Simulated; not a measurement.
# TiO (Pm-3m): further runs

One crystal, TiO, is run at these levels: HSE06 form with a typed share of exact exchange; tasks: single point.

Everything below comes from runs of the program. Logs are shortened: lines on timing, memory, paths and dates and some standing lists are left out, and cuts for length are marked.

### 1 Starting point

Symmetry: Pm-3m, No. 221, cubic system. Conventional cell: a = 2.708 Å, b = 2.708 Å, c = 2.708 Å, α = 90.00°, β = 90.00°, γ = 90.00°. Around Ti (site symmetry m-3m) lie 8 O at 2.35 Å. O (site symmetry m-3m) has 8 Ti at 2.35 Å as nearest neighbours.

The cell comes from a database or a generator and needn't be the stable form of this composition.

### 2 Single point, HSE06 form with a typed share of exact exchange

input.yaml

```yaml
crystal:
  lattice:
    - [2.70834008, 0.0, 0.0]
    - [0.0, 2.70834008, 0.0]
    - [0.0, 0.0, 2.70834008]
  atoms:
    - { symbol: Ti, position: [0.0, 0.0, 0.0] }
    - { symbol: O, position: [0.5, 0.5, 0.5] }
hamiltonian:
  xc: { exchange: pbe, correlation: pbe, exx: { coeff: 0.25, omega: 0.4 } }
  pseudopotentials: { kind: paw }
kpoints:
  mp_grid: { grid: [5, 5, 5] }
scf:
  occupations: { method: fermi_dirac, width: 0.05 }
output:
  forces: true
  stress: true
  eigenvalues: true
  write_density: true
  write_potential: true
  elf: true
  volumetric_format: npy
```

Potentials or basis: built-in PAW.

The run is started by

```
dft run input.yaml --threads 2 --pin off --max-ram 5632MiB --backend cpu --events-out ev --progress --plain --runs-dir out
```

Log:

```text
Warning: output.stress: scf.convergence.dr2_threshold = 1e-7 eV (the SCF's general default) is looser than the 2e-10 eV advised for a printed stress (1e-10 eV for each atom of the cell: 2). What an SCF threshold leaves in a stress goes as its square root, and in the free energy as the threshold itself, and one threshold admits the most on a small cell: of the crystals measured, under no hybrid functional and no lock of the moments, on runs that ended without the residual-converged pass, on stresses that held no estimate of that error, the worst erred by over 100 MPa in a component at 1e-7 eV an atom and by under 5 at 1e-10. Set scf.convergence.dr2_threshold to 2e-10 eV or tighter. The threshold is an SCF's pass mark: one that does not reach it within its budget of iterations ends unconverged, or closes short of it on a stop that the run arms, and scf.convergence.dr2_threshold's page says what that costs each kind of run
Warning: output.stress: scf.exx.energy_threshold = 1e-6 eV is looser than the 2e-8 eV advised for a stress under a hybrid functional (1e-8 eV for each atom of the cell: 2). Every SCF of the exchange loop can meet its threshold on dr2 while the loop round them stops early: no threshold on dr2 bounds what that leaves in the stress. Set scf.exx.energy_threshold to 2e-8 eV or tighter. The threshold is the loop's pass mark: a loop that does not reach it within its budget of cycles ends unconverged, and scf.exx.energy_threshold's page has the law
Warning: RAYON_NUM_THREADS=2 ignored (pool sized by the plan → 2); use --threads N
Engine: dft, aarch64-unknown-linux-gnu
Pseudopotentials: kind: paw
Pseudopotential: Ti, paw, valence charge 12, recommended cutoff 420 eV (normal), Ti.paw
Pseudopotential: O, paw, valence charge 6, recommended cutoff 420 eV (normal), O.paw
Functional definition: unnamed
  parameter a_1 = 0.25
  parameter omega_1 = 0.4/angstrom
  exchange = pbe_x + (-a_1)*pbe_x_sr(omega_1) + a_1*exact_x_sr(omega_1)
  correlation = pbe_c
Crystal: 2 atoms, lattice volume = 19.866 Å³
Basis set: ecut = 420 eV, 389 PW (Γ), exchange–correlation on 40×40×40 points (8 copies of the dense FFT grid, shifted against one another)
Bands: 13, of which v1, the nominal top of the filled ones, is band 9 counted from 1 (8 counted from 0)
Symmetry: 48 space group operations
Space group: Pm-3m (ITA 221), of the structure as read, at distance tolerance 2.7e-5 Å
k-points: 10 of 125
Non-local potential: Ti, projectors of the file, l = 0: 3, l = 1: 2, l = 2: 3, l = 3: 1
Non-local potential: O, projectors of the file, l = 0: 2, l = 1: 2, l = 2: 1
PAW form: soft (Blöchl's): semilocal exchange-correlation on the pseudo side does not see the compensation charge
PAW frozen core: Ti, regenerated for the run's functional, and the local potential with it (the file was generated under x = pbe(κ = 0.804, μ = 0.2195149727645171), c = pbe(β = 0.06672455060314922))
PAW frozen core: O, regenerated for the run's functional, and the local potential with it (the file was generated under x = pbe(κ = 0.804, μ = 0.2195149727645171), c = pbe(β = 0.06672455060314922))
PAW one-centre angular grid: Ti, 590 points (default); XC on 64 Gauss nodes
PAW one-centre angular grid: O, 110 points (default); XC on 96 Gauss nodes
Initial density: superposition of atomic densities (neutral atoms: chi_scale 0, normalization atom), corrected by the library's trained network
Initial wavefunctions: pseudopotential atomic-orbital guess
Functional: x = pbe(κ = 0.804, μ = 0.2195149727645171), c = pbe(β = 0.06672455060314922), warm-up for x = pbe(κ = 0.804, μ = 0.2195149727645171) + 0.25 (exact − pbe) at short range (hse, ω = 0.4 Å⁻¹), c = pbe(β = 0.06672455060314922)
SCF iter   1: F=—  HF=-3068.426308 eV  |F-HF|=—  |Δ(HF+E_count)|=         —  Δρ=1.33e-2  dr2=4.89e-2  ethr=1.77e-3  ⟨swp⟩=4.2  Hψ=483  notcnv=0
preconditioner: auto → none  [metal: Δε(μ)=0.057 eV  Ē_g=10.117 eV  σ=0.050 eV  W_gap=0.28  n_scr=6 (ndim 8)  ℏωp=26.3 eV  f_vac=0.000  D(μ)=2.73/eV (n_scr^D=32)  sad-step TF]
SCF iter   2: F=—  HF=-3068.421959 eV  |F-HF|=—  |Δ(HF+E_count)|=   4.35e-3  Δρ=9.54e-3  dr2=2.69e-2  ethr=2.72e-4  ⟨swp⟩=2.0  Hψ=259  notcnv=0
iter 3 solved again at ethr=7.03e-6 eV; its pass at ethr=1.49e-4 eV (dr2=1.26e-3 eV) is discarded
SCF iter   3: F=—  HF=-3068.416363 eV  |F-HF|=—  |Δ(HF+E_count)|=   5.60e-3  Δρ=2.02e-3  dr2=1.27e-3  ethr=7.03e-6  ⟨swp⟩=2.0  Hψ=527  notcnv=0
SCF iter   4: F=—  HF=-3068.416090 eV  |F-HF|=—  |Δ(HF+E_count)|=   2.73e-4  Δρ=1.52e-4  dr2=1.98e-6  ethr=7.03e-6  ⟨swp⟩=2.9  Hψ=246  notcnv=0
SCF iter   5: F=—  HF=-3068.416096 eV  |F-HF|=—  |Δ(HF+E_count)|=   5.93e-6  Δρ=2.45e-5  dr2=9.70e-8  ethr=1.10e-8  ⟨swp⟩=4.1  Hψ=372  notcnv=0
SCF iter   6: F=—  HF=-3068.416096 eV  |F-HF|=—  |Δ(HF+E_count)|=   1.68e-8  Δρ=4.72e-6  dr2=2.76e-9  ethr=5.39e-10  ⟨swp⟩=3.2  Hψ=244  notcnv=0
SCF iter   7: F=—  HF=-3068.416096 eV  |F-HF|=—  |Δ(HF+E_count)|=  7.50e-10  Δρ=3.41e-6  dr2=1.24e-9  ethr=1.53e-11  ⟨swp⟩=4.0  Hψ=348  notcnv=0
SCF iter   8: F=-3068.416096 eV  HF=-3068.416096 eV  |F-HF|=8.64e-12  |Δ(HF+E_count)|=  5.21e-10  Δρ=2.78e-7  dr2=9.55e-12  ethr=6.88e-12  ⟨swp⟩=3.4  Hψ=314  notcnv=0
SCF 1 converged in 8 iterations: F = -3068.416096 eV  dr2 = 9.55e-12
Initial density: handed on by an earlier stage of this run
Initial wavefunctions: those handed on with the density
Functional: x = pbe(κ = 0.804, μ = 0.2195149727645171) + 0.25 (exact − pbe) at short range (hse, ω = 0.4 Å⁻¹), c = pbe(β = 0.06672455060314922)
Exchange kernel: α = 0.2500, screened, ω = 0.4000 Å⁻¹, Wigner–Seitz truncation, v(0) = 282.7250 eV·Å³, q-mesh 5×5×5, nearest image of the exchange supercell L = 13.54 Å, pair-density grid 15×15×15, without the augmentation charges, whose exchange is taken in its separable form by FFT convolution over the k-point mesh (sized by the pseudopotential files, 18×18×18 at the most), smooth part of the exact exchange by density-matrix convolution
Frozen-core exchange: fock
iter 1 solved again at ethr=6.12e-4 eV; its pass at ethr=1.00e-1 eV (dr2=1.10e-1 eV) is discarded
SCF iter   1: F=—  HF=-3067.755354 eV  |F-HF|=—  |Δ(HF+E_count)|=         —  Δρ=2.33e-2  dr2=1.51e-1  ethr=6.12e-4  ⟨swp⟩=4.0  Hψ=600  notcnv=0
preconditioner: auto → none  [insulator: Δε(μ)=0.114 eV  Ē_g=11.956 eV  σ=0.050 eV  W_gap=0.50  n_scr=6 (ndim 8)  ℏωp=26.3 eV  f_vac=0.000  D(μ)=2.25/eV (n_scr^D=26)]
SCF iter   2: F=—  HF=-3067.728816 eV  |F-HF|=—  |Δ(HF+E_count)|=   2.65e-2  Δρ=2.27e-2  dr2=9.09e-2  ethr=6.12e-4  ⟨swp⟩=4.0  Hψ=412  notcnv=0
SCF iter   3: F=—  HF=-3067.709510 eV  |F-HF|=—  |Δ(HF+E_count)|=   1.93e-2  Δρ=3.56e-3  dr2=2.51e-3  ethr=4.29e-4  ⟨swp⟩=3.2  Hψ=317  notcnv=0
SCF iter   4: F=—  HF=-3067.715843 eV  |F-HF|=—  |Δ(HF+E_count)|=   6.33e-3  Δρ=2.03e-3  dr2=9.12e-4  ethr=9.46e-6  ⟨swp⟩=3.8  Hψ=360  notcnv=0
SCF iter   5: F=—  HF=-3067.715556 eV  |F-HF|=—  |Δ(HF+E_count)|=   2.88e-4  Δρ=7.09e-4  dr2=3.71e-5  ethr=4.86e-6  ⟨swp⟩=2.9  Hψ=243  notcnv=0
SCF iter   6: F=-3067.715542 eV  HF=-3067.715543 eV  |F-HF|=1.25e-7  |Δ(HF+E_count)|=   1.31e-5  Δρ=8.41e-5  dr2=2.37e-6  ethr=1.96e-7  ⟨swp⟩=2.8  Hψ=243  notcnv=0
SCF 2 stopped early in 6 iterations: F = -3067.715542 eV  dr2 = 2.37e-6
hybrid outer 1: dexx = +6.961e-3 eV, tail = 2.41e-5 eV
Exchange kernel: α = 0.2500, screened, ω = 0.4000 Å⁻¹, Wigner–Seitz truncation, v(0) = 282.7250 eV·Å³, q-mesh 5×5×5, nearest image of the exchange supercell L = 13.54 Å, pair-density grid 15×15×15, without the augmentation charges, whose exchange is taken in its separable form by FFT convolution over the k-point mesh (sized by the pseudopotential files, 18×18×18 at the most), smooth part of the exact exchange by density-matrix convolution
Frozen-core exchange: fock
SCF iter   1: F=—  HF=-3067.715251 eV  |F-HF|=—  |Δ(HF+E_count)|=         —  Δρ=2.28e-4  dr2=9.09e-6  ethr=6.69e-7  ⟨swp⟩=4.5  Hψ=328  notcnv=0
preconditioner: auto → none  [metal: Δε(μ)=0.071 eV  Ē_g=11.545 eV  σ=0.050 eV  W_gap=0.34  n_scr=6 (ndim 8)  ℏωp=26.3 eV  f_vac=0.000  D(μ)=2.60/eV (n_scr^D=32)]
SCF iter   2: F=—  HF=-3067.715249 eV  |F-HF|=—  |Δ(HF+E_count)|=   2.01e-6  Δρ=1.95e-5  dr2=4.60e-8  ethr=5.03e-8  ⟨swp⟩=3.1  Hψ=270  notcnv=0
SCF iter   3: F=-3067.715249 eV  HF=-3067.715249 eV  |F-HF|=1.72e-9  |Δ(HF+E_count)|=   3.69e-7  Δρ=6.58e-6  dr2=3.36e-9  ethr=1.50e-10  ⟨swp⟩=4.2  Hψ=413  notcnv=0
SCF 3 converged in 3 iterations: F = -3067.715249 eV  dr2 = 3.36e-9
  Residual-converged pass: ⟨swp⟩=2.4  Hψ=220  notcnv=0  max |occ|·‖R‖ = 2.2e-6 eV (tolerance 2.4e-6 eV)  dr2=3.35e-9  dr2_onsite=1.38e-9  max |Δocc| = 3.2e-12
hybrid outer 2: dexx = +3.894e-7 eV, tail = 1.26e-8 eV, Δε = 2.09e-3 eV (about 6.21e-5 eV left of the loop's levels)
hybrid SCF converged: 2 outer / 9 inner (+8 warm-up), last move |dexx| = 3.89e-7 eV, tail = 1.26e-8 eV
Stability not checked: this state was not tested for a lower state beside it, because the functional holds exact exchange (a hybrid, or Hartree-Fock), whose exchange loop this test does not read (fock_operator; see scf.lower_state_search)
Free energy (F): -3067.715249 eV
Frozen-core exchange: fock
Harris-Foulkes:  -3067.715249 eV  (|F-HF|=1.72e-9)
Internal energy: -3067.696456 eV  (E = F + TS)
E sigma→0 (E₀):  -3067.705853 eV
Entropy (-TS):   -0.018794 eV (-9.397 meV/atom)
Fermi energy:    16.228169 eV
--- Per-component energies (eV) ---
  E_band       = -134.194584
  E_kinetic    = 450.399158
  E_local      = -878.375302  (includes V_loc(G=0)·N_el)
  E_nonlocal   = 55.135492
  E_hartree    = 347.585528
  E_xc         = -143.017755
  E_vxc        = -177.887911  (∫ρ·V_xc dr)
  E_exx        = -52.912101  (= α·E_x^exact, valence–valence)
  E_paw        = -1181.653644  (= ΣΔE_a)
  E_vpaw       = -172.815114  (= ΣTr[D̂ρ^β])
  E_aug_tail   = 0.002412  (compensation charges beyond the density's cutoff)
  E_ewald      = -1664.663083
  E_core_change = -0.197162  (= ΣΔE_core)
  E_smearing   = -0.018794  (= −TS)
  E_closure    = -0.000000  (closes the sum)
  Σ components = -3067.715249   (vs F -3067.715249, Δ=0.00e0)
--- Forces (eV/Å), atoms counted from 1 ---
  atom   1  Ti     0.00000000    -0.00000000     0.00000000
  atom   2  O      0.00000000    -0.00000000     0.00000000
  max |Σ_I F_I| component: 1.10e-29 eV/Å
--- Stress (GPa, compression-positive) ---
      -19.635459       0.000000       0.000000
       -0.000000     -19.635459       0.000000
       -0.000000       0.000000     -19.635459
  P = ⅓ Tr σ = -19.6355 GPa (-196.355 kbar)
--- Band table (eV; the first three rows and the last of 10) ---
  k-point 0: bands = ["-45.3538", "-19.6662", "-19.6662", "-19.6662", "-6.9239", "11.5295", "11.5295", "11.5295", "13.5183", "13.5183", "18.4868", "19.9967", "19.9967"]
  k-point 1: bands = ["-45.3175", "-19.9775", "-19.6397", "-19.6397", "-6.5206", "9.2802", "11.3323", "11.3323", "13.7904", "15.3833", "20.0636", "20.0636", "20.0829"]
  k-point 2: bands = ["-45.2581", "-20.4551", "-19.5965", "-19.5965", "-5.8128", "6.9431", "11.0079", "11.0079", "14.2782", "18.1667", "20.2258", "20.2462", "20.2462"]
  k-point 9: bands = ["-45.0798", "-20.1948", "-20.1769", "-20.1769", "-4.9834", "7.9216", "7.9216", "8.3427", "19.1576", "19.1576", "19.2501", "20.4004", "20.4004"]
```

Wall time 7.9 s (2 threads of Arm Neoverse V1, shared host); peak memory 0.59 GiB.

What came out:

```yaml
Free_energy: -3067.7152 eV
Pressure: -19.6 GPa
Band_gap_on_the_k_mesh: none (metal or under the smearing width)
```

Caveat: the k mesh is coarse (spacing up to 0.46 Å⁻¹), so the values aren't converged, least of all with exact exchange; the pressure holds a Pulay correction of +0.5 GPa for the finite cutoff; the PAW data sets come from PBE, with cores solved anew for the run's functional, which leaves a small shift of forces and pressure; the thresholds are loose for stress.

### 3 Single point, HSE06 form with a typed share of exact exchange

input.yaml: that of step 2 with these lines changed.

```diff
@@ -9,3 +9,3 @@
 hamiltonian:
-  xc: { exchange: pbe, correlation: pbe, exx: { coeff: 0.25, omega: 0.4 } }
+  xc: { exchange: pbe, correlation: pbe, exx: { coeff: 0.25, omega: 0.6 } }
   pseudopotentials: { kind: paw }
```

Potentials or basis: built-in PAW.

The run is started by

```
dft run input.yaml --threads 2 --pin off --max-ram 5632MiB --backend cpu --events-out ev --progress --plain --runs-dir out
```

Log:

```text
Warning: output.stress: scf.convergence.dr2_threshold = 1e-7 eV (the SCF's general default) is looser than the 2e-10 eV advised for a printed stress (1e-10 eV for each atom of the cell: 2). What an SCF threshold leaves in a stress goes as its square root, and in the free energy as the threshold itself, and one threshold admits the most on a small cell: of the crystals measured, under no hybrid functional and no lock of the moments, on runs that ended without the residual-converged pass, on stresses that held no estimate of that error, the worst erred by over 100 MPa in a component at 1e-7 eV an atom and by under 5 at 1e-10. Set scf.convergence.dr2_threshold to 2e-10 eV or tighter. The threshold is an SCF's pass mark: one that does not reach it within its budget of iterations ends unconverged, or closes short of it on a stop that the run arms, and scf.convergence.dr2_threshold's page says what that costs each kind of run
Warning: output.stress: scf.exx.energy_threshold = 1e-6 eV is looser than the 2e-8 eV advised for a stress under a hybrid functional (1e-8 eV for each atom of the cell: 2). Every SCF of the exchange loop can meet its threshold on dr2 while the loop round them stops early: no threshold on dr2 bounds what that leaves in the stress. Set scf.exx.energy_threshold to 2e-8 eV or tighter. The threshold is the loop's pass mark: a loop that does not reach it within its budget of cycles ends unconverged, and scf.exx.energy_threshold's page has the law
Warning: RAYON_NUM_THREADS=2 ignored (pool sized by the plan → 2); use --threads N
Engine: dft, aarch64-unknown-linux-gnu
Pseudopotentials: kind: paw
Pseudopotential: Ti, paw, valence charge 12, recommended cutoff 420 eV (normal), Ti.paw
Pseudopotential: O, paw, valence charge 6, recommended cutoff 420 eV (normal), O.paw
Functional definition: unnamed
  parameter a_1 = 0.25
  parameter omega_1 = 0.6/angstrom
  exchange = pbe_x + (-a_1)*pbe_x_sr(omega_1) + a_1*exact_x_sr(omega_1)
  correlation = pbe_c
Crystal: 2 atoms, lattice volume = 19.866 Å³
Basis set: ecut = 420 eV, 389 PW (Γ), exchange–correlation on 40×40×40 points (8 copies of the dense FFT grid, shifted against one another)
Bands: 13, of which v1, the nominal top of the filled ones, is band 9 counted from 1 (8 counted from 0)
Symmetry: 48 space group operations
Space group: Pm-3m (ITA 221), of the structure as read, at distance tolerance 2.7e-5 Å
k-points: 10 of 125
Non-local potential: Ti, projectors of the file, l = 0: 3, l = 1: 2, l = 2: 3, l = 3: 1
[... 60 lines left out ...]
  E_xc         = -147.154548
  E_vxc        = -182.248434  (∫ρ·V_xc dr)
  E_exx        = -46.920000  (= α·E_x^exact, valence–valence)
  E_paw        = -1183.640863  (= ΣΔE_a)
  E_vpaw       = -174.936027  (= ΣTr[D̂ρ^β])
  E_aug_tail   = 0.002408  (compensation charges beyond the density's cutoff)
  E_ewald      = -1664.663083
  E_core_change = -0.195518  (= ΣΔE_core)
  E_smearing   = -0.019525  (= −TS)
  E_closure    = 0.000001  (closes the sum)
  Σ components = -3067.771288   (vs F -3067.771288, Δ=4.55e-13)
--- Forces (eV/Å), atoms counted from 1 ---
  atom   1  Ti     0.00000000     0.00000000     0.00000000
  atom   2  O      0.00000000    -0.00000000    -0.00000000
  max |Σ_I F_I| component: 1.89e-29 eV/Å
--- Stress (GPa, compression-positive) ---
      -18.338651       0.000000       0.000000
        0.000000     -18.338651       0.000000
        0.000000       0.000000     -18.338651
  P = ⅓ Tr σ = -18.3387 GPa (-183.387 kbar)
--- Band table (eV; the first three rows and the last of 10) ---
  k-point 0: bands = ["-44.8607", "-19.2438", "-19.2438", "-19.2438", "-6.5359", "11.7351", "11.7351", "11.7351", "13.7159", "13.7159", "18.3280", "19.7772", "19.7772"]
  k-point 1: bands = ["-44.8245", "-19.5465", "-19.2183", "-19.2183", "-6.1426", "9.5357", "11.5372", "11.5372", "13.9864", "15.4894", "19.8425", "19.8425", "19.8597"]
  k-point 2: bands = ["-44.7652", "-20.0121", "-19.1768", "-19.1768", "-5.4538", "7.2515", "11.2121", "11.2121", "14.4719", "18.1373", "19.9962", "20.0194", "20.0194"]
  k-point 9: bands = ["-44.5886", "-19.7582", "-19.7410", "-19.7410", "-4.6374", "8.1825", "8.1825", "8.5953", "19.0504", "19.0933", "19.0933", "20.1830", "20.1830"]
```

rho_z.tsv:

```text
# z_ang	rho[e/angstrom^3]
# format = dft-planar-average/11
# lattice	2.708340080	0.000000000	0.000000000
# lattice	0.000000000	2.708340080	0.000000000
# lattice	0.000000000	0.000000000	2.708340080
# sites	2
# site	22	0.000000000	0.000000000	0.000000000
# site	8	1.354170040	1.354170040	1.354170040
0.000000	1.577752e0
0.135417	1.481569e0
0.270834	1.230270e0
0.406251	9.185234e-1
0.541668	6.566781e-1
0.677085	5.175477e-1
[... 12 lines left out ...]
2.437506	1.230270e0
2.572923	1.481569e0
```

v_z.tsv:

```text
# z_ang	v_es[eV]	v_tot[eV]
# format = dft-planar-average/11
# xc	{"exchange":"pbe","correlation":"pbe","exx":{"coeff":0.25,"omega":0.6}}
# density_cutoff_ev	1680
# datasets	Ti=:simpson_from_first_knot:soft:fock:shift=0	O=:simpson_from_first_knot:soft:fock:shift=0
# lattice	2.708340080	0.000000000	0.000000000
# lattice	0.000000000	2.708340080	0.000000000
# lattice	0.000000000	0.000000000	2.708340080
# sites	2
# site	22	0.000000000	0.000000000	0.000000000
# site	8	1.354170040	1.354170040	1.354170040
0.000000	2.342378e0	-9.003258e0
0.135417	2.591708e0	-8.596774e0
0.270834	3.418668e0	-7.483926e0
0.406251	4.839272e0	-5.717775e0
0.541668	6.848336e0	-3.390823e0
0.677085	8.759941e0	-1.351343e0
[... 12 lines left out ...]
2.437506	3.418668e0	-7.483926e0
2.572923	2.591708e0	-8.596774e0
```

It took 8.1 s on 2 threads of Arm Neoverse V1, shared host; peak memory 0.59 GiB.

What came out:

```
Free energy            : -3067.7713 eV
Pressure               : -18.3 GPa
Band gap on the k mesh : none (metal or under the smearing width)
```

Caveat: the k mesh is coarse (spacing up to 0.46 Å⁻¹), so the values aren't converged, least of all with exact exchange; the pressure holds a Pulay correction of +0.5 GPa for the finite cutoff; the PAW data sets come from PBE, with cores solved anew for the run's functional, which leaves a small shift of forces and pressure; the thresholds are loose for stress.
